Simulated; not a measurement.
Computed with DFT PBE, scalar-relativistic, plane waves, PAW. All cells share a 420 eV cutoff and Γ-centred k meshes spaced at most about 0.3 Å⁻¹ (about 0.25 or finer for metals, 2π included). Spin is collinear.

All energies are static (0 K, no zero-point motion).

Compare these two cells of Mg₄TiN, each relaxed at this level.

A. (parallel moments up to 2.2 μB) Space group F-43m (No. 216), cubic, a = 8.705 Å. Mg has 1 N at 1.95 Å, 3 Mg at 2.98 Å, 3 Mg at 3.18 Å and 3 Ti at 3.60 Å; Ti is surrounded by 12 Mg at 3.60 Å; around N lie 4 Mg at 1.95 Å.

B. (parallel moments up to 0.8 μB) Space group P4/mmm (No. 123), tetragonal, a = 2.860 Å, c = 13.243 Å. Mg on its first site is surrounded by 4 N at 2.36 Å, 1 Mg at 2.41 Å, 4 Mg at 2.86 Å and 1 Mg at 3.11 Å; Mg on its second site has 4 Mg at 2.86 Å, 4 Ti at 3.07 Å and 1 Mg at 3.11 Å; Ti is surrounded by 4 Ti at 2.86 Å and 8 Mg at 3.07 Å; N is surrounded by 8 Mg at 2.36 Å and 4 N at 2.86 Å.

Problem. Which form is favoured at zero pressure, and by what margin per atom?

Solution. B is lower, by 273 meV/atom. A has space group F-43m (No. 216), 27.5 Å³/atom and no gap on its mesh; B has space group P4/mmm (No. 123), 18.1 Å³/atom and no gap. Counting Mg or Ti atoms around N (for each partner element, those within 1.25 times its shortest distance or 1.15 times the sum of covalent radii, where it is the nearest in units of that sum or under 1.3), A has N 4 and B has N 8. The denser one is the lower, and pressure would at first widen the difference. Even the lower one lies +0.18 eV/atom against the reference forms of the elements (uncorrected), so neither is stable at this level. Both come from invented guesses.

Another magnetic order may lie lower. Cells relaxed within their symmetry can be saddle points.
